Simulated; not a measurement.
## TlF (F-43m) at 3 levels of theory

One geometry, relaxed with PBE; plane waves with PAW potentials, scalar-relativistic. No spin polarisation. Gaps are the least over mesh and band path; pressure is positive in compression, and isn't given for hybrids.

```cif
data_structure
_symmetry_space_group_name_H-M 'F-43m'
_symmetry_Int_Tables_number 216
_cell_length_a 6.1596
_cell_length_b 6.1596
_cell_length_c 6.1596
_cell_angle_alpha 90.000
_cell_angle_beta 90.000
_cell_angle_gamma 90.000
_cell_volume 233.70
loop_
_atom_site_label
_atom_site_type_symbol
_atom_site_symmetry_multiplicity
_atom_site_Wyckoff_symbol
_atom_site_fract_x
_atom_site_fract_y
_atom_site_fract_z
_atom_site_occupancy
Tl1 Tl 4 a 0.00000 0.00000 0.00000 1
F1 F 4 d 0.25000 0.25000 0.75000 1
```

| level | cutoff (eV) | k mesh | gap (eV) | pressure (GPa) |
| --- | --- | --- | --- | --- |
| PBE | 420 | 6×6×6 | 3.19 | 0.0 |
| HSE06 | 420 | 6×6×6 | 4.17 | - |
| PBEsol | 420 | 6×6×6 | 3.13 | -1.7 |

Spin-orbit coupling matters for the bands of heavy elements and is left out.

The structure comes from a generated guess; another structure or a mixture of phases may lie lower.

Wall times with 2 atoms in the input, where recorded: PBE cell relaxation, 4.8 s; PBE single point, 17 s; PBEsol single point, 18 s; HSE06 single point, 6 min. They ran on one thread of Arm Neoverse V1. Each time covers all that its run computed. The hosts were shared, and the program was a development build.
